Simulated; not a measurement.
**Notes on TlS**

```xyz
8
Lattice="-3.8621 3.7967 3.3688 3.8269 -3.7940 3.3256 3.8863 3.8183 -3.3658" Properties=species:S:1:pos:R:3 pbc="T T T"
Tl    0.0177    3.8290    1.7623
Tl    3.8038    0.1153    1.6162
Tl    0.0357    0.0144    1.5939
Tl    3.8537    3.7942    1.6666
S     1.4909    5.1364    0.0852
S     2.5181    1.4569    0.1516
S     2.4221   -1.2928    3.3481
S     1.3068    2.3461    3.3303
```

Single point with r2SCAN, no spin polarisation. Cutoff 500 eV, PAW datasets, 4×4×4 (shifted by 0, 0.5, 0 steps) k mesh, fermi-dirac filling (width 0.1 eV).

- Contacts: Tl–S at 2.37 Å: least valence density 0.65 e/Å³ and ELF 0.39 there. Tl–Tl at 3.26 Å: least valence density 0.13 e/Å³ and ELF 0.12 there, a closed-shell (ionic or weak) contact. Both are smooth PAW fields, read partly inside the augmentation spheres.
- Formation energy: -0.27 eV an atom against the elements' usual phases (free molecules for gases, crystals otherwise, with no correction for O₂ or N₂), so it is bound against them; other compounds may still compete. Relaxing would lower it.
- Forces: The largest is on Tl2: 2.18 eV/Å, components (1.02, -1.07, 1.59). It makes 171° with the line to a nearest neighbour, S6 at 2.37 Å, pointing away from it.
- Band edges: Within 0.7 eV of the edges, the states project mainly on S p (68 %) and Tl s (25 %) below the gap and on S p (47 %) and Tl s (34 %) above it.
- Stress: The pressure is 3.1 GPa (compression positive), so with the atoms held at these fractions the cell would first expand; the forces are large, so a full relaxation may end otherwise. The principal stresses 1.3, 1.7, 6.4 GPa differ, so its shape would change too.
- Electronic structure: The gap on the k mesh is 0.66 eV; the mesh may miss the band edges, so the true gap of this level can be smaller.

Origin: a known structure type with other elements, at an estimated volume, so it need not be a known compound. Caveats: an odd or shifted mesh can miss the band edges, so this level's true gap may be smaller; no spin-orbit coupling, which can shift this gap by tenths of an eV; atoms or cell far from equilibrium.

The run behind this (8 atoms in its input) needed 35 s of wall time on one thread of Intel Xeon 6975P-C (Granite Rapids). Launch command: `dft run input.yaml --threads 1 --pin off --max-ram 2560MiB --backend cpu --events-out ev --progress --plain --runs-dir out`. The host was shared, so the time is rough. The program was a development build.
